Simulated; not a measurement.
# PbSe: the cell at several levels of theory

An exercise on one series of results from a longer session: the logs are not shown, and one member is left open.

The runs shown are made with an electronic-structure code. PAW datasets, plane waves, zero pressure. All values are calculated for a non-magnetic cell, which may be hypothetical.

## The cell

The sheet's in-plane cell has a = 4.840 Å, b = 4.034 Å (γ = 90.0°), and its outermost atoms lie 2.69 Å apart along the normal. Around Pb lie 3 Se at 2.52–2.80 Å; around Se lie 3 Pb at 2.52–2.80 Å.

The structure in full:

```cif
data_structure
_symmetry_space_group_name_H-M 'P 1'
_symmetry_Int_Tables_number 1
_cell_length_a 4.8403
_cell_length_b 4.0336
_cell_length_c 19.0000
_cell_angle_alpha 90.000
_cell_angle_beta 90.000
_cell_angle_gamma 90.000
_cell_volume 370.95
loop_
_atom_site_label
_atom_site_type_symbol
_atom_site_fract_x
_atom_site_fract_y
_atom_site_fract_z
_atom_site_occupancy
Pb1 Pb 0.10000 0.00000 0.57076 1
Se1 Se 0.50000 0.50000 0.55944 1
Pb2 Pb 0.60000 0.50000 0.42924 1
Se2 Se 0.00000 0.00000 0.44056 1
```
Two periodic directions, a and b.

The first run:

input.yaml

```yaml
crystal:
  lattice:
    - [4.84027866, 0.0, 0.0]
    - [0.0, 4.03356555, 0.0]
    - [0.0, 0.0, 19.0]
  atoms:
    - { symbol: Pb, position: [0.1, 0.0, 0.5707643079] }
    - { symbol: Se, position: [0.5, 0.5, 0.5594420186] }
    - { symbol: Pb, position: [0.6, 0.5, 0.4292356921] }
    - { symbol: Se, position: [0.0, 0.0, 0.4405579814] }
  periodic: [true, true, false]
kpoints:
  mp_grid: { grid: [6, 6, 1] }
hamiltonian:
  xc: pbe
scf:
  occupations: { method: fermi_dirac, width: 0.02 }
relax:
  f_tol: 0.005
  cell: {}
```

Among the steps run: Relaxing with PBE; Relaxing with r2SCAN; PBEsol: cell and atoms; Relaxation with LDA; HSE06: cell and atoms.

One table of the session follows, with a row left open; its other results are not shown here.

It belongs to the step «The cells side by side». 

```
 level  a (Å)  area (Å²/atom)
   PBE  4.409           4.855
r2SCAN  4.386           4.807
PBEsol  4.324           4.675
   LDA  4.278           4.574
 HSE06      ?               ?
```

**Question.** Estimate the row for HSE06.

**Answer.** a (Å): 4.385; area (Å²/atom): 4.803. In the column «a (Å)» it lies between PBEsol (4.324) and r2SCAN (4.386).

LDA gives the smallest cell and PBE the largest; they differ by 6.1 % in area, a mean of 3.0 % in length. The meshes differ: PBE 6×6×1, r2SCAN 6×6×1, PBEsol 6×6×1, LDA 6×6×1, HSE06 4×4×1.

To keep in mind: Warnings in the runs' records: band table not solved further, slab cell height set.
